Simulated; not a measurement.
Start of a relaxation of Mg4FeO3:

```xyz
16
Lattice="2.9800 0.0000 0.0000 0.0000 2.9800 0.0000 0.0000 0.0000 22.0000" Properties=species:S:1:pos:R:3 pbc="T T T"
Mg    0.0000    1.4900   20.9440
Mg    1.4900    0.0000   18.8540
Mg    0.0000    1.4900   16.7420
Mg    1.4900    0.0000    1.0560
Mg    0.0000    1.4900    3.1460
Mg    1.4900    0.0000    5.2580
Mg    0.0000    1.4900   12.4300
Mg    1.4900    0.0000    9.5700
Fe    1.4900    0.0000   14.7400
Fe    0.0000    1.4900    7.2600
O     0.0000    1.4900   18.8540
O     1.4900    0.0000   20.9440
O     1.4900    0.0000   16.7420
O     1.4900    0.0000    3.1460
O     0.0000    1.4900    1.0560
O     0.0000    1.4900    5.2580
```

All numbers below come from an electronic-structure code, DFT PBE, scalar-relativistic, plane waves, PAW. Cutoff 420 eV, Gaussian smearing, Γ-centred meshes. Cell and atoms relax first on a coarse mesh, the cell is then made exact in the group found at 0.06 to 0.08 Å, and last on a converged mesh; the steps can't lower the symmetry of their start. Collinear spin, starting moments Fe 4.0 (×2) μB.

A guess keeps its type if space group and coordination stay and the shape of the cell changes little (axis ratios within about 15 %, angles within 6°); the volume may change.

Task: Does it keep its structure type, or change into something else?

Result: It keeps its type. The symmetry stays P4/nmm (No. 129). The volume per atom shrinks by 4.9 %, from 12.2 to 11.6 Å³. The shortest distance goes from 2.00 Å (Fe–O) to 2.10 Å (Mg–O). The ratio c/a of the conventional cell changes by a factor of 0.96. Counting neighbours within 15 % of an atom's shortest distance, the start has Fe 1, Mg 5/6/8, O 6 and the end Fe 1, Mg 5/6/8, O 6.

The zero of energy is the elements' standard structures at the same level (O₂ as a molecule); no fitted shifts are applied.

Task: At what energy does it end?

Result: −1.83 eV/atom. A negative formation energy is needed for stability but isn't enough: competing phases decide.

The last run used collinear spin, a 10×10×2 mesh (in the run's order of axes) for its 16-atom cell and Gaussian smearing of 0.10 eV. No Hubbard U is applied to the 3d shell of Fe. The magnetic state reached may not be the lowest. Symmetry constrained the relaxation, so the result can be a saddle point.

In counts of neighbours, a slash parts the counts of unlike sites.

Of two of the runs behind this (PBE cell relaxation; inputs of 16 atoms), the shorter needed 4.4 min of wall time and the longer 12 min, on one thread of Intel Xeon Platinum 8259CL (Skylake/Cascade Lake). Launch command: `dft run input.yaml --threads 1 --pin off --max-ram 2560MiB --backend cpu --events-out ev --progress --plain --runs-dir out`. The hosts were shared, and the program was a development build.
